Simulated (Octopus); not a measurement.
ZnO:

```xyz
2
Lattice="2.6882 0.0000 0.0000 0.0000 2.6882 0.0000 0.0000 0.0000 2.6882" Properties=species:S:1:pos:R:3 pbc="T T T"
Zn    0.0000    0.0000    0.0000
O     1.3441    1.3441    1.3441
```

The cell was built by a generator and needn't be a form met in nature.

- Program: Octopus 16.4
- Task: single point
- Functional: PBE
- Potentials or basis: pseudodojo_pbe (PseudoDojo 0.5, PBE)
- Grid spacing: 0.117 Å
- k mesh: 10 × 10 × 10
- Occupations: fermi-dirac, width 0.05 eV
- Spin: no spin polarisation

On this cell: largest force zero by symmetry; band gap on the k mesh none (metal or under the smearing width).

The same run follows on a disturbed copy (atoms moved at random, drawn with an rms of 0.05 Å):

```
CELL_PARAMETERS angstrom
2.68821 0.00000 0.00000
0.00000 2.68821 0.00000
0.00000 0.00000 2.68821
ATOMIC_POSITIONS crystal
Zn 0.01570 0.00825 0.01633
O 0.51173 0.50795 0.51117
```

What does the disturbed cell give?

The energy (extrapolated to zero smearing) moves by -0.7 meV/atom; largest force 0.028 eV/Å; band gap on the k mesh none (metal or under the smearing width).

Forces in eV/Å, atoms in the order of the input:
```
Zn   0.018  0.008  0.021
O   -0.018 -0.008 -0.021
```

Run times: of two timed runs behind this (PBE single point; inputs of 2 atoms), the shorter took 2.9 min of wall time and the longer 27 min, on one thread of Arm Neoverse V2. Launch command: `OMP_NUM_THREADS=1 octopus > out.log`. The hosts were shared with other jobs.
